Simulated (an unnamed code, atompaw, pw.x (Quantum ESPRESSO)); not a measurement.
# From atom to crystal: PAW (atompaw) potential for C

- Element: carbon
- Generator: atompaw 4.2.0.5
- Type: PAW
- Functional: PBE
- Relativity: scalar-relativistic
- Frozen core: [He]
- Valence charge: 4
- Reference configuration: 2s1.75 2p2.25
- Partial waves: 2s (bound): rc 1.30 bohr; 2s channel at -0.7 Ry: rc 2.65 bohr; 2p (bound): rc 2.65 bohr; 2p channel at 0.65 Ry: rc 2.65 bohr; 3d channel at 0.05 Ry: rc 2.05 bohr; 3d channel at 1.3 Ry: rc 2.65 bohr
- Local potential: troulliermartins scheme with l = 3 at -0.5 Ry, radius 2.30 bohr
- Core correction: smooth core density matched at 1.70 bohr
- Augmentation charge: sinc compensation charge, radius 2.20 bohr; PAW radius 2.65 bohr; waves and projectors: custom rrkj vanderbiltortho

Crystal test: fcc C in pw.x 7.5, no spin, 18³ k-points, Fermi–Dirac smearing 0.01 Ry, cutoffs 40/400 Ry. The reference is all-electron LAPW (unnamed code) with the same functional, mesh and smearing; V0 and B0 come from Birch–Murnaghan fits to the pressures at five volumes. Errors are pseudo minus all-electron; Δ is the rms difference of the E(V) curves that follow from these fits, minima aligned, over ±6 % about the mean V0. Mesh and smearing are coarse, so the numbers serve the comparison and aren't converged zero-temperature values; the lattice is a test structure that the element need not adopt.

All-electron: a0 = 3.083 Å (V0 = 7.33 Å³/atom), B0 = 151.8 GPa.

Task: How far does the potential miss the all-electron equation of state?

Result: mean pressure error (GPa): +17.54. The pressure does not cross zero within the volumes sampled, so no fit is given. The largest radius (2.65 bohr) exceeds half the bond length (2.07 bohr), so the spheres overlap, which is one possible source of error among others. This is a poor potential for the solid.

```json
{"V (Å³/atom)": "7.083", "P all-electron (GPa)": "5.44", "P pseudo (GPa)": "32.79"}
{"V (Å³/atom)": "7.270", "P all-electron (GPa)": "1.19", "P pseudo (GPa)": "22.73"}
{"V (Å³/atom)": "7.456", "P all-electron (GPa)": "-2.58", "P pseudo (GPa)": "14.12"}
{"V (Å³/atom)": "7.642", "P all-electron (GPa)": "-5.94", "P pseudo (GPa)": "6.76"}
{"V (Å³/atom)": "7.829", "P all-electron (GPa)": "-8.92", "P pseudo (GPa)": "0.52"}
```

Task: At the middle volume, how do free energy and pressure move when the wave cutoff is lowered (ecutrho held at 400 Ry)?

Result:

```json
{"cutoff (Ry)": "18", "shift of F (meV/atom)": "+28.8", "shift of P (GPa)": "-1.25"}
{"cutoff (Ry)": "24", "shift of F (meV/atom)": "+10.6", "shift of P (GPa)": "+0.07"}
{"cutoff (Ry)": "32", "shift of F (meV/atom)": "+3.9", "shift of P (GPa)": "+0.39"}
```

The 8 pw.x runs together took about 45 s on one core of a shared server CPU.
